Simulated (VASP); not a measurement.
# Si: ion-clamped dielectric tensor, by form of the calculation

Si, Fd-3m (no. 227), 2 atoms in the cell. PBE, ion-clamped dielectric tensor and Born charges; PAW potentials Si (PBE set).

| Form of the calculation | Ion-clamped dielectric constant, mean | Refractive index at zero frequency, mean | Time (s) |
|---|---|---|---|
| usual: local fields of Hartree and exchange-correlation potentials | 13.37 | 3.66 | 32 |
| Hartree local fields alone (LRPA) | 12.57 | 3.55 | 24 |
| momentum operator form (LNABLA) | 15.52 | 3.94 | 31 |

## Input of the first row

INCAR:
```
SYSTEM = Si
PREC = Accurate
ENCUT = 320
EDIFF = 1E-8
ISMEAR = 0
SIGMA = 0.02
LREAL = .FALSE.
LASPH = .TRUE.
ALGO = Normal
NELM = 120
LWAVE = .FALSE.
LCHARG = .FALSE.
GGA = PE
LEPSILON = .TRUE.
KPAR = 2
```

KPOINTS:
```
k-points
0
Gamma
  10 10 10
```

POSCAR:
```
Si
1.0
    0.0000000000      2.7342289917      2.7342289917
    2.7342289917      0.0000000000      2.7342289917
    2.7342289917      2.7342289917      0.0000000000
Si
2
Direct
    0.5000000000      0.5000000000      0.5000000000
    0.7500000000      0.7500000000      0.7500000000
```

Commands:
```
cat potpaw_PBE.64/Si/POTCAR > POTCAR
mpirun -np 2 vasp_std > vasp.out
```

Changes of the last row against the first:
```
+ LNABLA = True
```

VASP 6.6.1 took 32 s on 2 cores (AMD EPYC 9R45 (Zen 5)), a shared host.
